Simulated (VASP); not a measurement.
# Bi: equation of state

Bi, R-3m (no. 166), 2 atoms in the cell. PBE; PAW potentials Bi_d (PBE set).

What the run is for: equation of state; Volumes (times the given one): 0.91, 0.94, 0.97, 1, 1.03, 1.06, 1.09.

## Input

INCAR:
```
GGA = PE
ISMEAR = 1
SIGMA = 0.05
LWAVE = False
LCHARG = False
ISIF = 2
NSW = 0
PREC = Accurate
LASPH = True
LREAL = False
ALGO = Normal
EDIFF = 1E-7
NELM = 120
GGA_COMPAT = False
ENCUT = 640
KPAR = 8
```

KPOINTS:
```
Automatic mesh
0
Gamma
  12 12 12
  0 0 0
```

POSCAR.step1:
```
Bi
1.0
    2.1973256557      1.2686265588      3.8161272027
   -2.1973256557      1.2686265588      3.8161272027
    0.0000000000     -2.5372531176      3.8161272027
Bi
2
Direct
    0.7660000000      0.7660000000      0.7660000000
    0.2340000000      0.2340000000      0.2340000000
```

POSCAR.step2:
```
Bi
1.0
    2.2212115015      1.2824170583      3.8576100961
   -2.2212115015      1.2824170583      3.8576100961
    0.0000000000     -2.5648341167      3.8576100961
Bi
2
Direct
    0.7660000000      0.7660000000      0.7660000000
    0.2340000000      0.2340000000      0.2340000000
```

POSCAR.step3:
```
Bi
1.0
    2.2445943935      1.2959171773      3.8982195024
   -2.2445943935      1.2959171773      3.8982195024
    0.0000000000     -2.5918343547      3.8982195024
Bi
2
Direct
    0.7660000000      0.7660000000      0.7660000000
    0.2340000000      0.2340000000      0.2340000000
```

POSCAR.step4:
```
Bi
1.0
    2.2675000000      1.3091417354      3.9380000000
   -2.2675000000      1.3091417354      3.9380000000
    0.0000000000     -2.6182834708      3.9380000000
Bi
2
Direct
    0.7660000000      0.7660000000      0.7660000000
    0.2340000000      0.2340000000      0.2340000000
```

POSCAR.step5:
```
Bi
1.0
    2.2899519552      1.3221043778      3.9769926349
   -2.2899519552      1.3221043778      3.9769926349
    0.0000000000     -2.6442087556      3.9769926349
Bi
2
Direct
    0.7660000000      0.7660000000      0.7660000000
    0.2340000000      0.2340000000      0.2340000000
```

POSCAR.step6:
```
Bi
1.0
    2.3119720748      1.3348176998      4.0152352947
   -2.3119720748      1.3348176998      4.0152352947
    0.0000000000     -2.6696353996      4.0152352947
Bi
2
Direct
    0.7660000000      0.7660000000      0.7660000000
    0.2340000000      0.2340000000      0.2340000000
```

POSCAR.step7:
```
Bi
1.0
    2.3335805430      1.3472933547      4.0527630334
   -2.3335805430      1.3472933547      4.0527630334
    0.0000000000     -2.6945867093      4.0527630334
Bi
2
Direct
    0.7660000000      0.7660000000      0.7660000000
    0.2340000000      0.2340000000      0.2340000000
```

Commands (each step's output is kept before the next begins):
```
cat potpaw_PBE.64/Bi_d/POTCAR > POTCAR
cp POSCAR.step1 POSCAR
mpirun -np 8 vasp_std > vasp.out
cp POSCAR.step2 POSCAR
mpirun -np 8 vasp_std > vasp.out
cp POSCAR.step3 POSCAR
mpirun -np 8 vasp_std > vasp.out
cp POSCAR.step4 POSCAR
mpirun -np 8 vasp_std > vasp.out
cp POSCAR.step5 POSCAR
mpirun -np 8 vasp_std > vasp.out
cp POSCAR.step6 POSCAR
mpirun -np 8 vasp_std > vasp.out
cp POSCAR.step7 POSCAR
mpirun -np 8 vasp_std > vasp.out
```

## Result

- Equilibrium volume (A^3/atom): 36.741
- Bulk modulus (GPa): 42.9
- Pressure derivative of the modulus: 4.6
- Volume at zero printed pressure (A^3/atom): 36.743

Energy over volume:

| Volume (A^3/atom) | Energy (eV/atom) | Pressure (GPa) |
|---|---|---|
| 31.9133 | -3.77596 | 8.39 |
| 32.9654 | -3.82293 | 5.99 |
| 34.0175 | -3.85538 | 3.95 |
| 35.0696 | -3.87551 | 2.23 |
| 36.1217 | -3.88517 | 0.76 |
| 37.1738 | -3.88595 | -0.49 |
| 38.2259 | -3.87917 | -1.55 |

Limits: Every volume keeps the cell's shape and the atoms' fractional positions, so the modulus is that of a clamped cell, stiffer than the relaxed one, above all in layered crystals.

VASP 6.6.1 took 143 s on 8 cores (Intel Xeon Platinum 8559C (Emerald Rapids)), a shared host.
